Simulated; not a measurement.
InGaN2 as one 8-atom ordering (P3m1) on the wurtzite lattice, relaxed with r2SCAN. It is trigonal, P3m1 (No. 156); conventional cell a = 3.359 Å, c = 11.012 Å, 13.45 Å³ an atom. Ga is surrounded by 4 N at 1.94–2.03 Å; In is surrounded by 4 N at 2.10–2.15 Å; Ga is surrounded by 4 N at 1.92–2.03 Å; In is surrounded by 4 N at 2.11–2.18 Å; N is surrounded by 4 Ga at 1.94–2.03 Å; N is surrounded by 4 In at 2.11–2.15 Å; N is surrounded by 1 Ga at 1.92 Å and 3 In at 2.10 Å; N is surrounded by 3 Ga at 2.03 Å and 1 In at 2.18 Å.

```cif
data_structure
_symmetry_space_group_name_H-M 'P3m1'
_symmetry_Int_Tables_number 156
_cell_length_a 3.3591
_cell_length_b 3.3591
_cell_length_c 11.0118
_cell_angle_alpha 90.000
_cell_angle_beta 90.000
_cell_angle_gamma 120.000
_cell_volume 107.61
loop_
_atom_site_label
_atom_site_type_symbol
_atom_site_symmetry_multiplicity
_atom_site_Wyckoff_symbol
_atom_site_fract_x
_atom_site_fract_y
_atom_site_fract_z
_atom_site_occupancy
Ga1 Ga 1 b 0.33333 0.66667 0.01151 1
In1 In 1 b 0.33333 0.66667 0.48986 1
Ga2 Ga 1 c 0.66667 0.33333 0.24122 1
In2 In 1 c 0.66667 0.33333 0.76024 1
N1 N 1 b 0.33333 0.66667 0.18812 1
N2 N 1 b 0.33333 0.66667 0.68496 1
N3 N 1 c 0.66667 0.33333 0.41598 1
N4 N 1 c 0.66667 0.33333 0.95811 1
```

3 runs of the program on this cell differ in the functional (and in the settings that go with it). Levels are in eV from each run's valence top; v1 is the last filled band, c1 the first empty one.

Run A, mean stress 0.0 GPa (compression positive):
```
point     v5     v3     v1    c1    c2    c3
    Γ  -0.45  -0.37   0.00  0.57  3.05  3.36
    M  -2.08  -1.98  -0.96  3.75  3.91  4.81
    K  -2.98  -2.49  -1.63  4.91  5.74  5.82
    A  -0.96  -0.37  -0.03  1.69  2.21  3.36
```

Run B, mean stress +4.8 GPa (compression positive):
```
point     v5     v3     v1    c1    c2    c3
    Γ  -0.43  -0.36   0.00  0.27  2.65  2.94
    M  -2.02  -1.92  -0.93  3.35  3.51  4.33
    K  -2.91  -2.44  -1.58  4.54  5.24  5.31
    A  -0.92  -0.35  -0.03  1.43  1.87  2.91
```

Run C, mean stress -1.1 GPa (compression positive):
```
point     v5     v3     v1    c1    c2    c3
    Γ  -0.49  -0.34   0.00  1.95  4.58  4.91
    M  -2.19  -2.08  -1.03  5.22  5.35  6.36
    K  -3.17  -2.68  -1.70  6.30  7.26  7.38
    A  -0.99  -0.40  -0.04  3.04  3.66  4.91
```

Q: Match the runs to PBE, r2SCAN, PBE0.

A: A is r2SCAN, B is PBE, C is PBE0. In order of the gap: PBE 0.27, r2SCAN 0.57, PBE0 1.95 eV. The stress vanishes for r2SCAN, which relaxed the cell.

The cell comes from a prototype generator: it can be a known phase or a hypothetical one. Spin polarisation is off.

Spin-orbit coupling is left out, which matters wherever the heavy atoms make up the band edges.

The stress of a hybrid is loosely converged in these runs.

The meshes of the hybrids are coarse, so their gaps aren't converged to the digits shown.

Wall time of the runs with 8 atoms in the input: PBE band structure, 13 s on 2 threads; r2SCAN single point, 18 s on 2 threads; PBE relaxation, 61 s on 2 threads; PBE0 single point, 71 s on one NVIDIA H100 GPU, with 2 threads; r2SCAN relaxation, 72 s on 2 threads. They ran on 2 threads of AMD EPYC 7R13 (Zen 3), plus one NVIDIA H100 GPU for one of the runs. Launch command of the longest: `dft run input.yaml --threads 2 --pin off --max-ram 29491MiB --backend cpu --events-out ev --progress --plain --runs-dir out`. The times give a sense of scale, and aren't a controlled comparison. The hosts were shared, so the times are rough. The program was a development build.
